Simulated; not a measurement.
# Spin–orbit splittings in AgBr

```yaml
crystal:
  lattice:
    - [0.00000, 3.15654, 3.15654]
    - [3.15654, 0.00000, 3.15654]
    - [3.15654, 3.15654, 0.00000]
  atoms:
    - { symbol: Ag, position: [0.00000, 0.00000, 0.00000] }
    - { symbol: Br, position: [0.25000, 0.25000, 0.25000] }
```

Atoms are numbered in the order listed.

The structure comes from a relaxation in the same program, started in the zincblende type, and has space group F-43m. Whether it is a known phase or the ground state wasn't checked.

All numbers are computed: DFT, PBE, all-electron LAPW, scalar-relativistic; DFT, PBE, all-electron LAPW, Dirac equation with spin-orbit coupling.

Sampling and basis: a Γ-centred 10×10×10 k mesh, Fermi–Dirac smearing of 0.05 eV, basis error target 0.5 meV/atom, no spin polarisation.

Levels between -4 and 3 eV, each run counted from its own valence-band top. Scalar levels are listed once for both spins; with the coupling every spinor state is counted. Levels near the edges of the range can cross them.

Problem. At Γ (0.000, 0.000, 0.000) the scalar-relativistic levels are -3.75 (×3), -2.29 (×2), 0.00 (×3), 1.13. What are they with spin–orbit coupling?

Solution. -3.87 (×2), -3.84 (×4), -2.35 (×4), -0.15 (×2), 0.00 (×4), 1.06 (×2).

Problem. At X (-0.500, -0.500, 0.000) the scalar-relativistic levels are -3.25 (×2), -2.23, -2.18, -1.89, -1.40 (×2). What are they with spin–orbit coupling?

Solution. -3.48 (×2), -3.23 (×2), -2.49 (×2), -2.05 (×2), -1.97 (×2), -1.53 (×2), -1.33 (×2).

Problem. At K (-0.375, 0.000, 0.375) the scalar-relativistic levels are -3.85, -3.36, -3.33, -2.30, -2.24, -2.07, -1.46, -1.10. What are they with spin–orbit coupling?

Solution. -3.96, -3.94, -3.57, -3.51, -3.36, -3.28, -2.63, -2.57, -2.19 (×2), -2.07, -2.03, -1.58, -1.43, -1.18, -1.08.

Problem. Without the coupling the gap is 1.13 eV, direct at Γ. And with it?

Solution. 1.06 eV, direct at Γ.

Of two timed runs behind this (inputs of 2 atoms), the shorter took 34 s of wall time and the longer 2.3 min, on one thread of Arm Neoverse V2 (where recorded). Launch command of the longer: `dft run input.yaml --threads 1 --pin off --max-ram 2048MiB --backend cpu --events-out ev --progress --plain --runs-dir out`. Some hosts were shared, so the times are rough. The program was a development build.
